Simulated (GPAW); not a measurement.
## GaF: band structure with r2SCAN

The system is GaF.

```
Ga F
1.0
     0.00000    2.57696    2.57696
     2.57696    0.00000    2.57696
     2.57696    2.57696    0.00000
Ga F
1 1
Direct
  0.25000 0.25000 0.25000
  0.00000 0.00000 0.00000
```

The cell was built by a generator and needn't be a form met in nature.

- Program: GPAW 26.7.0
- Task: band structure
- Functional: r2SCAN
- Potentials or basis: GPAW PAW data sets (gpaw-data 1.2.1)
- Cutoff: 800 eV
- Basis: pw
- k mesh: 7 × 7 × 7
- Occupations: fermi-dirac, width 0.05 eV
- Spin: spin-orbit coupling, no magnetisation
- Maxiter: 150
- Band path: GXWKGLUWLK,UX
- Band points: 60
- spin axis theta (degrees): 0
- spin axis phi (degrees): 0
- Soc after scf: second variation without the xc potential

```yaml
Pressure: 10.4 GPa
Band_gap_along_the_path: 0.91 eV, direct
```

Levels at the corners of the path, in eV from the valence-band top:
| point | band 7 | band 8 | band 9 | band 10 | band 11 | band 12 | band 13 | band 14 |
| --- | --- | --- | --- | --- | --- | --- | --- | --- |
| Γ | -5.97 | -5.97 | -5.48 | -5.48 | 6.75 | 6.75 | 7.03 | 7.03 |
| X | -6.60 | -6.60 | 0.00 | 0.00 | 0.91 | 0.91 | 6.46 | 6.46 |
| W | -6.73 | -6.72 | -0.02 | 0.00 | 2.23 | 2.29 | 4.21 | 4.35 |
| K | -6.48 | -6.48 | -0.16 | -0.15 | 1.86 | 1.89 | 4.20 | 4.27 |
| Γ | -5.97 | -5.97 | -5.48 | -5.48 | 6.75 | 6.75 | 7.03 | 7.03 |
| L | -6.19 | -6.19 | -1.65 | -1.65 | 1.80 | 1.80 | 6.72 | 6.72 |
| U | -6.48 | -6.48 | -0.16 | -0.15 | 1.86 | 1.89 | 4.20 | 4.27 |
| W | -6.73 | -6.72 | -0.02 | 0.00 | 2.23 | 2.29 | 4.21 | 4.35 |
| L | -6.19 | -6.19 | -1.65 | -1.65 | 1.80 | 1.80 | 6.72 | 6.72 |
| K | -6.48 | -6.48 | -0.16 | -0.15 | 1.86 | 1.89 | 4.20 | 4.27 |
| U | -6.48 | -6.48 | -0.16 | -0.15 | 1.86 | 1.89 | 4.20 | 4.27 |
| X | -6.60 | -6.60 | 0.00 | 0.00 | 0.91 | 0.91 | 6.46 | 6.46 |

Run time: 58 s on 1 thread of Arm Neoverse V2, on a shared host, peak memory 0.3 GiB.

Caveat: spin-orbit coupling was added after a scalar SCF, so levels and gaps hold it while energy, forces, pressure and moments don't; this program's spin-orbit splittings come out too wide for heavy elements; the PAW data sets were made with another functional, which shifts forces and pressure a little.
